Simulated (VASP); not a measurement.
# HfS2 in VASP: single point with PBE

Aim: the single point of HfS2 with PBE.

All numbers are computed with VASP 6.6.1; they aren't measurements. Logs are shortened: lines on timing, memory, paths and dates and some standing lists are left out, and cuts for length are marked.

## Step 1: The slab as given

The cell holds a slab with vacuum, 3 atoms: a = 3.628 Å, b = 3.628 Å, c = 22.880 Å, α = 90.00°, β = 90.00°, γ = 120.00°.

The cell was built by a generator and needn't be a form met in nature.

## Step 2: Single point, PBE

The input, INCAR:

```
SYSTEM = HfS2
  PREC = Accurate
  ENCUT = 520
  EDIFF = 1E-6
  ISMEAR = 0
  SIGMA = 0.04
  LREAL = .False.
  LASPH = .True.
  NELM = 100
  ALGO = Normal
  ISIF = 2
  LWAVE = .False.
  LCHARG = .True.
  LDIPOL = .True.
  IDIPOL = 3
  DIPOL = 0.5 0.5 0.384
  GGA = PE
  LELF = .True.
  LVHAR = .True.
  LVACPOTAV = .True.
  NBANDS = 18
```

The input, KPOINTS:

```
Automatic mesh
0
Gamma
  12 12 1
  0 0 0
```

The input, POSCAR:

```
HfS2
1.0
    3.6281459457      0.0000000000      0.0000000000
   -1.8140729728      3.1420665576      0.0000000000
    0.0000000000      0.0000000000     22.8800000000
S Hf
2 1
Direct
    0.3333333333      0.6666666667      0.3202931634
    0.6666666667      0.3333333333      0.4477018132
    0.0000000000      0.0000000000      0.3839754089
```

Potentials or basis: VASP PAW PBE potentials, release 64 (S, Hf_pv).

Started as:

```console
$ cat potpaw_PBE.64/S/POTCAR potpaw_PBE.64/Hf_pv/POTCAR > POTCAR
$ mpirun -np 1 vasp_std > vasp.out
```

OUTCAR:

```text
SYSTEM = HfS2
   PREC = Accurate
   ENCUT = 520
   EDIFF = 1E-6
   ISMEAR = 0
   LREAL = .False.
   LASPH = .True.
   NELM = 100
   ISIF = 2
   GGA = PE

 ion  position               nearest neighbor table
   1  0.333  0.667  0.320-   3 2.55   3 2.55   3 2.55
   2  0.667  0.333  0.448-   3 2.55   3 2.55   3 2.55
   3  0.000  0.000  0.384-   1 2.55   1 2.55   1 2.55   2 2.55   2 2.55   2 2.55

  LATTYP: Found a hexagonal cell.
 ALAT       =     3.6281459457
 C/A-ratio  =     6.3062512761

  Lattice vectors:

 A1 = (   3.6281459457,   0.0000000000,   0.0000000000)
 A2 = (  -1.8140729728,   3.1420665576,   0.0000000000)
 A3 = (   0.0000000000,   0.0000000000,  22.8800000000)

Analysis of symmetry for initial positions (statically):
=====================================================================
 Subroutine PRICEL returns:
 Original cell was already a primitive cell.

 Routine SETGRP: Setting up the symmetry group for a
 hexagonal supercell.

 Subroutine GETGRP returns: Found  6 space group operations
 (whereof  6 operations were pure point group operations)
 out of a pool of 24 trial point group operations.

The static configuration has the point symmetry C_3v.

Analysis of symmetry for dynamics (positions and initial velocities):
=====================================================================
 Subroutine PRICEL returns:
 Original cell was already a primitive cell.

 Routine SETGRP: Setting up the symmetry group for a
 hexagonal supercell.

 Subroutine GETGRP returns: Found  6 space group operations
 (whereof  6 operations were pure point group operations)
 out of a pool of 24 trial point group operations.

The dynamic configuration has the point symmetry C_3v.

 Subroutine INISYM returns: Found  6 space group operations
 (whereof  6 operations are pure point group operations),
 and found     1 'primitive' translations

----------------------------------------------------------------------------------------

                                     Primitive cell

  volume of cell :     260.8292

  direct lattice vectors                    reciprocal lattice vectors
     3.628145946  0.000000000  0.000000000     0.275622870  0.159130938  0.000000000
    -1.814072973  3.142066558  0.000000000     0.000000000  0.318261877  0.000000000
     0.000000000  0.000000000 22.880000000     0.000000000  0.000000000  0.043706294

  length of vectors
     3.628145946  3.628145946 22.880000000     0.318261877  0.318261877  0.043706294

[... 75 lines left out ...]
   NELM   =    100;   NELMIN=  2; NELMDL= -5     # of ELM steps
   EDIFF  = 0.1E-05   stopping-criterion for ELM
[... 8 lines left out ...]
   TEBEG  =    0.0;   TEEND  =   0.0 temperature during run
   PSTRESS=    0.0 pullay stress
   NELECT =      22.0000    total number of electrons
   NUPDOWN=      -1.0000    fix difference up-down
   EMIN   =  10.00;   EMAX   =-10.00  energy-range for DOS
   EFERMI =   0.00;   METHOD = LEGACY
   ISMEAR =     0;   SIGMA  =   0.04  broadening in eV -4-tet -1-fermi 0-gaus
   EFERMI_NEDOS =   21; number of points for ismear=-14 and -15
   IALGO  =     38    algorithm
   IMIX   =      4    mixing-type and parameters
     AMIX     =   0.40;   BMIX     =  1.00
     AMIX_MAG =   1.60;   BMIX_MAG =  1.00
  volume/ion in A,a.u.               =      86.94       586.72
  Fermi-wavevector in a.u.,A,eV,Ry     =   0.717955  1.356738  7.013244  0.515459
  Thomas-Fermi vector in A             =   1.806768
   LORBIT       =      0    0 simple, 1 ext, 2 COOP (PROOUT), +10 PAW based schemes
   GGA     = PE    functional components
   LHFCALC =     F    Hartree Fock is set to
   AEXX    =    0.0000 exact exchange contribution
   IVDW    =     0    specifies the selected vdW correction
   LEPSILON=     F    determine dielectric tensor
   LRPA    =     F    only Hartree local field effects (RPA)
 non-spin polarized calculation
 Gauss-broadening in eV      SIGMA  =   0.04
  energy-cutoff  :      520.00
  volume of cell :      260.83
 maximum number of plane-waves:      7070
 NGX is ok and might be reduce to    28
   NGX = 13   NGY = 13   NGZ = 85

 dipolmoment           0.000000      0.000000     -0.000000 electrons x Angstroem

 number of electron      22.0000000 magnetization

 dipolmoment           0.000000      0.000000      0.000209 electrons x Angstroem

 Free energy of the ion-electron system (eV)
  ---------------------------------------------------
  ext. energy  EPLUGINS =         0.00000000
  ---------------------------------------------------
  free energy    TOTEN  =       -22.92224075 eV

  energy without entropy =      -22.92224075  energy(sigma->0) =      -22.92224075

 E-fermi :  -3.7191     XC(G=0):  -2.9129

 val. band max:       -3.9135867700   @ k =   0.0000   0.0000   0.0000
 cond. band min:      -2.6727607360   @ k =   0.5000  -0.0000   0.0000
 fundamental gap:      1.2408260340
 Fermi energy:        -3.7190644424

 k-point     1 :       0.0000    0.0000    0.0000
  band No.  band energies     occupation
      1     -34.5849      2.00000
      2     -34.4756      2.00000
      3     -34.4756      2.00000
      4     -16.7201      2.00000
      5     -15.3515      2.00000
      6      -7.9897      2.00000
[... 376 lines left out ...]
      5     -15.2709      2.00000
      6      -7.6254      2.00000
[... 10 lines left out ...]
     17       4.0054      0.00000
     18       5.2418      0.00000

------------------------ aborting loop because EDIFF is reached ----------------------------------------

  FORCE on cell =-STRESS in cart. coord.  units (eV):
  Direction    XX          YY          ZZ          XY          YZ          ZX
  --------------------------------------------------------------------------------------
  -------------------------------------------------------------------------------------
  Total        0.1709463      0.1709463     -0.2289232      0.0000000      0.0000000      0.0000000
  in kB        1.0500599      1.0500599     -1.4061908      0.0000000      0.0000000      0.0000000
  external PRESSURE =       0.2313096 kB  Pullay stress =       0.0000000 kB

 VOLUME and BASIS-vectors are now :
 -----------------------------------------------------------------------------
  energy-cutoff  :      520.00
  volume of cell :      260.83
      direct lattice vectors                 reciprocal lattice vectors
     3.628145946  0.000000000  0.000000000     0.275622870  0.159130938  0.000000000
    -1.814072973  3.142066558  0.000000000     0.000000000  0.318261877  0.000000000
     0.000000000  0.000000000 22.880000000     0.000000000  0.000000000  0.043706294

 POSITION                                       TOTAL-FORCE (eV/Angst)
 -----------------------------------------------------------------------------------
     -0.00000      2.09471      7.32831         0.000000     -0.000000      0.067959
      1.81407      1.04736     10.24342        -0.000000      0.000000     -0.076781
      0.00000      0.00000      8.78536        -0.000000      0.000000      0.008822
 -----------------------------------------------------------------------------------
    total drift:                                0.000000      0.000000      0.000331

  FREE ENERGIE OF THE ION-ELECTRON SYSTEM (eV)
  ---------------------------------------------------
  free  energy   TOTEN  =       -22.9222407458 eV

  energy  without entropy=      -22.9222407458  energy(sigma->0) =      -22.92224075

 vacuum level on the upper side and lower side of the slab         2.452         2.449
```

OSZICAR:

```text
N       E                     dE             d eps       ncg     rms          rms(c)
DAV:   1     0.109370622381E+03    0.10937E+03   -0.94600E+03   836   0.896E+02
DAV:   2    -0.112322382281E+02   -0.12060E+03   -0.11769E+03   896   0.176E+02
DAV:   3    -0.245437209412E+02   -0.13311E+02   -0.13243E+02   952   0.554E+01
[... 14 lines left out ...]
DAV:  18    -0.229222267381E+02   -0.13266E-04   -0.23985E-07   838   0.204E-03    0.666E-03
DAV:  19    -0.229222377173E+02   -0.10979E-04   -0.34128E-07   726   0.183E-03    0.145E-03
DAV:  20    -0.229222388894E+02   -0.11721E-05   -0.18759E-08   764   0.557E-04    0.750E-04
DAV:  21    -0.229222402541E+02   -0.13647E-05   -0.29887E-08   694   0.502E-04    0.642E-05
DAV:  22    -0.229222407458E+02   -0.49168E-06   -0.11230E-08   670   0.311E-04
   1 F= -.22922241E+02 E0= -.22922241E+02  d E =-.168024E-13
```

stdout:

```text
POSCAR found type information on POSCAR S Hf
 POSCAR found :  2 types and       3 ions
 scaLAPACK will be used
 LDA part: xc-table for (Slater+PW92), standard interpolation
 POSCAR, INCAR and KPOINTS ok, starting setup
 FFT: planning ... GRIDC
 FFT: planning ... GRID_SOFT
 FFT: planning ... GRID
 WAVECAR not read
 entering main loop
 -----------------------------------------------------------------------------
|                                                                             |
|           W    W    AA    RRRRR   N    N  II  N    N   GGGG   !!!           |
|           W    W   A  A   R    R  NN   N  II  NN   N  G    G  !!!           |
|           W    W  A    A  R    R  N N  N  II  N N  N  G       !!!           |
|           W WW W  AAAAAA  RRRRR   N  N N  II  N  N N  G  GGG   !            |
|           WW  WW  A    A  R   R   N   NN  II  N   NN  G    G                |
|           W    W  A    A  R    R  N    N  II  N    N   GGGG   !!!           |
|                                                                             |
|     Did not find any points to average over, which means that no vacuum     |
|     field-free region was found. Please increase the size of  your cell     |
|     in the dimension of the dipole correction to obtain accurate            |
|     workfunction values.                                                    |
|                                                                             |
 -----------------------------------------------------------------------------
```

Run time: 90 s. Hardware: 1 thread of AMD EPYC 9R45 (Zen 5), shared host; peak memory 0.37 GiB.

What came out:

* Free energy: -22.9222 eV
* Largest force: 0.077 eV/Å
* Band gap on the k mesh: 1.24 eV, indirect (least direct gap 2.08 eV)
* Ionisation potential of the upper face: 6.37 eV

Forces on the atoms (eV/Å):
```
S    0.000  0.000  0.068
S    0.000  0.000 -0.077
Hf   0.000  0.000  0.009
```

Levels at points of the mesh, in eV from the valence-band top:
```tsv
k point	band 9	band 10	band 11	band 12	band 13	band 14
(0.00, 0.00, 0.00)	-0.91	0.00	0.00	2.08	2.08	2.77
(0.50, 0.00, 0.00)	-2.30	-1.30	-1.04	1.24	4.15	4.23
```

Caveat: spin-orbit coupling is left out, which moves the levels of the heavy elements.
